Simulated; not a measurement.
# CaWO4 — 17O NMR of the central transition

Cell: a COD entry (listed for 3.1 GPa), its atoms then relaxed with PBE in this cell.

Space group I4_1/a:1 (No. 88); a = 5.1740, c = 11.1970 Å.

| site | Wyckoff | site symmetry | x | y | z |
| --- | --- | --- | --- | --- | --- |
| Ca | 4a | -4.. | 0.0000 | 0.5000 | 0.2500 |
| W | 4b | -4.. | 0.5000 | 0.0000 | 0.2500 |
| O | 16f | 1 | 0.6598 | 0.7570 | 0.3375 |

One atom of each set is listed; the run and its k-mesh use a cell of 12 atoms with edges of 6.69, 6.69, 6.69 Å.

Method: Kohn–Sham DFT, r2SCAN, plane waves and PAW, scalar-relativistic, 500 eV cutoff, Γ-centred 6×6×6 k-points, Fermi–Dirac smearing 0.02 eV.

17O has I = 5/2 and Q = -25.58 mb (Pyykkö 2018); at 9.4 T its Larmor frequency is ν₀ = 54.3 MHz. Only the quadrupole interaction is simulated: positions count from each site's isotropic chemical shift, and J coupling is left out, as are shift anisotropy and dipolar coupling, which fast spinning averages.

Simulated pattern of one O site (fast magic-angle spinning, Gaussian broadening 0.01 kHz):

(offset (kHz), height): (-0.7303, 0), (-0.6984, 4), (-0.6664, 8), (-0.6344, 8), (-0.6025, 9), (-0.5705, 9), (-0.5386, 16), (-0.5066, 32), (-0.4746, 36), (-0.4427, 42), (-0.4107, 58), (-0.3787, 100), (-0.3468, 71), (-0.3148, 64), (-0.2828, 64), (-0.2509, 68), (-0.2189, 82), (-0.1870, 93), (-0.1550, 66), (-0.1230, 56), (-0.0911, 50), (-0.0591, 45), (-0.0271, 15), (0.0048, 0)

Question: Which |C_Q| and η does the pattern imply?

Answer: The pattern spans 0.668 kHz before broadening and its centre of gravity is at -0.288 kHz, which fixes P_Q; the places of the horns and steps fix η. That gives P_Q = 1.61 MHz, |C_Q| = 1.57 MHz and η = 0.43. The sign of C_Q can't be read from the pattern.

At O V_zz points along its bond to W (within 5°).

The largest force is 0.5 eV/Å, so the atoms aren't at the calculated equilibrium and relaxing them would move these values. Without spin–orbit coupling the gradients at and beside W can be off by some per cent, at some sites by more.

The run took 62 s of wall time (63 s of CPU time) and 1.1 GiB at its peak, on 1 thread of Arm Neoverse V1 (aarch64; 8 cores open to the job, memory cap 2.5 GiB, no GPU), a shared host with a load of 0.4 a core.
